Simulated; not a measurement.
Elements on the sites of an ideal fcc lattice, at a guessed lattice constant:

```
Cu Cd Sb
1.0
    -6.35596    4.23731    2.11865
     6.35596    4.23731   -2.11865
    -2.11865   -4.23731   -6.35596
Cu Cd Sb
11 3 6
Direct
  0.15000 0.05000 0.70000
  0.20000 0.40000 0.60000
  0.60000 0.20000 0.80000
  0.65000 0.55000 0.70000
  0.70000 0.90000 0.60000
  0.35000 0.45000 0.30000
  0.40000 0.80000 0.20000
  0.75000 0.25000 0.50000
  0.80000 0.60000 0.40000
  0.85000 0.95000 0.30000
  0.50000 0.50000 0.00000
  0.10000 0.70000 0.80000
  0.30000 0.10000 0.40000
  0.90000 0.30000 0.20000
  0.05000 0.35000 0.90000
  0.55000 0.85000 0.90000
  0.25000 0.75000 0.50000
  0.00000 0.00000 0.00000
  0.45000 0.15000 0.10000
  0.95000 0.65000 0.10000
```

Cell and atoms were relaxed without symmetry on coarser meshes and computed once more. Computed with an electronic-structure code, DFT PBE, scalar-relativistic, plane waves, PAW.

Cutoff 420 eV; k points 5×6×6 on the computed 20-atom cell (Γ-centred); Gaussian smearing, width 0.10 eV; no spin polarisation.

The relaxation ran on 2×2×2 (shifted) k points with a smearing of 0.1 eV, from sites shaken by 0.02 Å.

Q: What does the relaxation give?

A: A volume of 18.94 Å³/atom and no gap on the mesh. It lies 0.08 eV/atom above the elements' standard states (static lattices, no corrections for gases). The atoms leave their sites by 1.00 Å (root mean square) and 2.12 Å at most, and the cell stretches by up to 18.0 % at fixed volume, so the lattice hasn't survived.

```xyz
20
Lattice="-5.9616 3.4913 2.4654 7.2208 5.0849 -1.8749 -2.7215 -5.0458 -6.4901" Properties=species:S:1:pos:R:3 pbc="T T T"
Cu   -2.3133   -2.4339   -4.3637
Cu   -0.2810   -0.9637   -4.5743
Cu   -3.9054   -0.5019   -4.4391
Cu    0.3038    1.5309   -4.1524
Cu    0.5444    4.1869   -3.5575
Cu    0.1384    2.3819   -1.7950
Cu    2.4455    3.9839   -1.9200
Cu   -4.6301    0.4886   -2.0802
Cu   -1.2689    4.5057   -1.7483
Cu    0.8091    6.0905   -1.9052
Cu    0.6177    4.2575    0.0495
Cd   -3.5843    2.9292   -2.1195
Cd   -1.9210    0.3324   -2.7368
Cd   -5.0001    3.3433    0.4976
Sb   -0.4911   -2.9748   -6.5684
Sb    0.2186    0.8354   -6.6857
Sb    2.7174    2.8050   -4.2902
Sb   -1.7556    3.3488   -4.2831
Sb   -1.6415    2.5351    0.2520
Sb   -0.8964    6.4683    0.2169
```

The final mesh leaves forces up to 0.26 eV/Å and stresses up to 0.5 GPa: the relaxation ran on a coarser mesh, so the cell's shape, its bonds and its energy belong partly to that mesh.

Spin-orbit coupling is left out, which matters for the bands of heavy elements.

Cost: 2 runs of about 32 core-minutes in all (earlier runs that led there not counted), on Intel Xeon 6975P-C (Granite Rapids) (shared hosts).